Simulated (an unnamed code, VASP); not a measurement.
TlBr: VASP beside the unnamed code

The input INCAR:

```
PREC = Accurate ; ENCUT = 520
EDIFF = 1E-6 ; ISMEAR = -1
SIGMA = 0.05 ; LREAL = F
LASPH = T ; NELM = 100
ALGO = Normal ; ISIF = 2
LWAVE = F ; LCHARG = F
GGA = PE ; NBANDS = 17
```

The input KPOINTS:

```
regular mesh
0
Gamma
  12 12 12
```

The input POSCAR:

```
TlBr
1.0
    0.0000000000      3.3874000338      3.3874000338
    3.3874000338      0.0000000000      3.3874000338
    3.3874000338      3.3874000338      0.0000000000
Tl Br
1 1
Direct
    0.0000000000      0.0000000000      0.0000000000
    0.5000000000      0.5000000000      0.5000000000
```

Input for the unnamed code:

```yaml
crystal:
  lattice:
    - [0.0, 3.3874000338, 3.3874000338]
    - [3.3874000338, 0.0, 3.3874000338]
    - [3.3874000338, 3.3874000338, 0.0]
  atoms:
    - { symbol: Tl, position: [0.0, 0.0, 0.0] }
    - { symbol: Br, position: [0.5, 0.5, 0.5] }
kpoints:
  mp_grid: { grid: [12, 12, 12] }
  band_path:
    path:
      - [0.0, 0.0, 0.0]
      - [0.5, 0.0, 0.5]
      - [0.625, 0.25, 0.625]
      - [0.375, 0.375, 0.75]
      - [0.0, 0.0, 0.0]
      - [0.5, 0.5, 0.5]
      - [0.5, 0.25, 0.75]
      - [0.5, 0.0, 0.5]
    npoints: 8
scf:
  occupations: { method: fermi_dirac, width: 0.05 }
hamiltonian:
  xc: pbe
  pseudopotentials: { kind: all_electron, lapw: { basis_error: 0.001 } }
output:
  forces: true
  stress: true
  eigenvalues: true
  fatbands: true
  populations: true
  dos: { projected: true, de: 0.2, e_range: [-14, 8] }
```

The cell comes from a database or a generator and needn't be the stable form of this composition.

Alike in both runs: task single point; functional PBE; k mesh 12 × 12 × 12; occupations fermi-dirac, width 0.05 eV; no spin polarisation.

|  | VASP | unnamed code |
| --- | --- | --- |
| version | VASP 6.6.1 | unnamed code |
| potentials or method | VASP PAW PBE potentials, release 64 (Tl_d, Br) | all-electron LAPW, scalar-relativistic |
| plane-wave cutoff (eV) | 520 | see its input |

|  | VASP | unnamed code | unnamed code less VASP |
| --- | --- | --- | --- |
| gap on the k mesh at the Fermi level (eV) | 2.31 | 2.30 | -0.006 |
| pressure (GPa) | 0.0 | 0.0 | +0.03 |

The unnamed code ran all-electron here, so the differences hold the error of VASP's frozen core and of both bases.

Caveats: spin-orbit coupling is left out, which as a rule narrows the gap of such compounds by several tenths of an eV. A k mesh can miss the band edges. Expect the measured gap to be larger: semilocal functionals such as PBE lack the derivative discontinuity.

Time and hardware:

|  | VASP | unnamed code |
| --- | --- | --- |
| wall time | not given | 21 s |
| run on | 1 core | 1 thread |
| processor | AMD EPYC 7R13 (Zen 3) | not recorded |
| launch command | `mpirun -np 1 vasp_std > vasp.out` | `dft run input.yaml --threads 1 --pin off --max-ram 2048MiB --backend cpu --events-out ev --progress --plain --runs-dir out` |

Each time is that of a single run on a shared host, so it is rough. A time includes anything else that the run computed. The unnamed code was a development build. These times show the scale of the cost.
